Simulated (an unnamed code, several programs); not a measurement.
AgCl built on the NiAs prototype, relaxed with r2SCAN in the unnamed code (plane waves, PAW): it is hexagonal, P6_3/mmc (No. 194); a = 4.005 Å, c = 6.201 Å in the conventional setting, 21.53 Å³ an atom. Around Ag lie 6 Cl at 2.78 Å; around Cl lie 6 Ag at 2.78 Å. The cell was then scaled with its shape and fractional coordinates held, which makes it stiffer than a relaxed compression. All values are calculated for a non-magnetic cell, which may be hypothetical.

```csv
V (Å³/atom),E (meV/atom)
20.241,14.11
21.533,0.00
22.179,2.95
22.825,11.09
```

Question: Pass a cubic E = c₀ + c₁u + c₂u² + c₃u³, with u = V − 21.695 Å³, through these points.

Answer: c₀ = 0.19, c₁ = +2.368, c₂ = 7.215, c₃ = -0.6862 (meV and Å³).

Question: Where is the minimum, and what bulk modulus follows?

Answer: dE/du = 0 at u = -0.160, so V₀ = 21.53 Å³. B = V₀ d²E/dV² = 21.53 × (2c₂ + 6c₃u) = 21.53 × 15.090 = 325 meV/Å³, and 1 meV/Å³ is 0.16022 GPa: 52 GPa. A third-order Birch-Murnaghan fit to all five points gives 21.53 Å³ and 52 GPa.

Question: Predict the energy and the pressure at the withheld volume, 20.887 Å³.

Answer: With u = -0.808: E ≈ 3.35 meV and P = −dE/dV ≈ +1.70 GPa. The run gives 3.29 meV and, from its stress, +1.69 GPa.

Timing: 5 of the runs behind this (r2SCAN single point; inputs of 4 atoms) needed 4 to 4.4 s of wall time each (median 4.2 s), on 2 threads of Arm Neoverse V1. Launch command: `dft run input.yaml --threads 2 --pin off --max-ram 2764MiB --backend cpu --events-out ev --progress --plain --runs-dir out`. The hosts were shared, and the unnamed code was a development build.
